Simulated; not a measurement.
# What settings do to one calculation: B started on a Ga site in β-Ga2O3, 20 atoms, charge 0

unnamed code (PAW, plane waves), atoms fixed. The base input:

```yaml
crystal:
  lattice:
    - [12.277475, 0.000000, 0.000875]
    - [0.000000, 3.047256, 0.000000]
    - [-1.378590, 0.000000, 5.644573]
  atoms:
    - { symbol: B, position: [0.407666, 0.521253, 0.191766] }
    - { symbol: Ga, position: [0.159957, 0.480321, 0.327007] }
    - { symbol: Ga, position: [0.093345, 0.989065, 0.792311] }
    - { symbol: Ga, position: [0.917498, 0.008769, 0.210437] }
    - { symbol: Ga, position: [0.660590, 0.981087, 0.312764] }
    - { symbol: Ga, position: [0.332458, 0.014609, 0.702001] }
    - { symbol: Ga, position: [0.593607, 0.485241, 0.799834] }
    - { symbol: Ga, position: [0.841873, 0.495595, 0.662094] }
    - { symbol: O, position: [0.333932, 0.487067, 0.883148] }
    - { symbol: O, position: [0.329176, 0.503187, 0.468567] }
    - { symbol: O, position: [0.994664, 0.520483, 0.741141] }
    - { symbol: O, position: [0.172077, 0.043310, 0.103622] }
    - { symbol: O, position: [0.846071, 0.987776, 0.888188] }
    - { symbol: O, position: [0.171788, 0.992070, 0.554000] }
    - { symbol: O, position: [0.829084, 0.002193, 0.418265] }
    - { symbol: O, position: [0.501629, 0.011899, 0.271882] }
    - { symbol: O, position: [0.503582, 0.983034, 0.747495] }
    - { symbol: O, position: [0.667511, 0.505751, 0.097579] }
    - { symbol: O, position: [0.678528, 0.485190, 0.562888] }
    - { symbol: O, position: [0.988663, 0.523042, 0.251309] }
kpoints:
  mp_grid: { grid: [2, 2, 2], shift: [0.5, 0.5, 0.5] }
hamiltonian:
  xc: pbesol
scf:
  occupations: { method: fermi_dirac, width: 0.01 }
output:
  forces: true
  eigenvalues: true
  stress: true
  populations: true
  write_density: true
  write_potential: true
  elf: true
  volumetric_format: npy
```

Command:

```sh
dft run in.yaml --threads 8 --pin off --max-ram 13300MiB --runs-dir r --events-out ev --progress --plain
```

It converged in 10 iterations and 1.5 s of wall time on a shared host; largest force component 6.52 eV/Å, pressure -5.62 GPa. The cutoff was the default, 420 eV. The base isn't a converged reference: it has few k points, and its atoms are unrelaxed. Each run below changes the keys shown and caps the iterations.

| run | changed | ending | iterations | free energy less the base (meV per atom) | rms change of forces (eV/Å) | change of pressure (GPa) | wall time (s, shared host) |
| --- | --- | --- | --- | --- | --- | --- | --- |
| 1 | dr2_threshold 1e-05, n_extra_bands 1, max_iter 50, total_charge 1 | converged | 27 | other zero | 0.556 | 2.31 | 2.1 CPU |
| 2 | mixing beta 0.01, mixing algorithm broyden, max_iter 90 | converged | 19 | 0.0 | 0.000 | 0.00 | 1.5 CPU |
| 3 | ecutwfc 800 eV, max_iter 100, total_charge 6 | converged | 40 | other zero | 1.059 | 13.30 | 5.9 CPU |
| 4 | accuracy low (cutoff and grids as in the base), max_iter 80 | converged | 10 | 0.0 | 0.000 | 0.00 | 1.1 CPU |
| 5 | accuracy high, ecutrho_ratio 8, max_iter 80 | converged | 14 | 0.0 | 0.000 | 0.00 | 2 CPU |
| 6 | dr2_threshold 0.0001, initial_magnetization 4, ecutrho_ratio 1, max_iter 100 | converged | 19 | -816.3 | 0.563 | 33.12 | 3.2 CPU |
| 7 | dispersion d3bj, max_iter 100 | converged | 10 | other zero | 0.024 | -2.29 | 1.1 CPU |
| 8 | mixing beta 0.2, max_iter 70 | converged | 10 | 0.0 | 0.000 | 0.00 | 1.5 CPU |
| 9 | n_extra_bands 1, max_iter 90 | converged | 11 | 0.0 | 0.000 | 0.00 | 1.1 CPU |
| 10 | dispersion d3bj, max_iter 80, k points a 1×1×2 mesh centred on Γ, total_charge 2 | converged | 26 | other zero | 1.435 | 15.93 | 1 CPU |

«Other zero»: another functional, charge or dispersion term moves the zero of energy, so the difference says nothing of accuracy.

Q: Which changes leave the result alone, and which of the same physical model moves the forces most?

A: The forces move by under 0.002 eV/Å in runs 2, 4, 5, 8, 9. Run 6 (dr2_threshold 0.0001, initial_magnetization 4, ecutrho_ratio 1, max_iter 100) moves them most among the runs with the same functional, charge and dispersion term, by 0.563 eV/Å.

Hardware used for the timed runs behind this: 8 threads of Intel Xeon 6975P-C. The machines were shared with other jobs. The program was a development build.
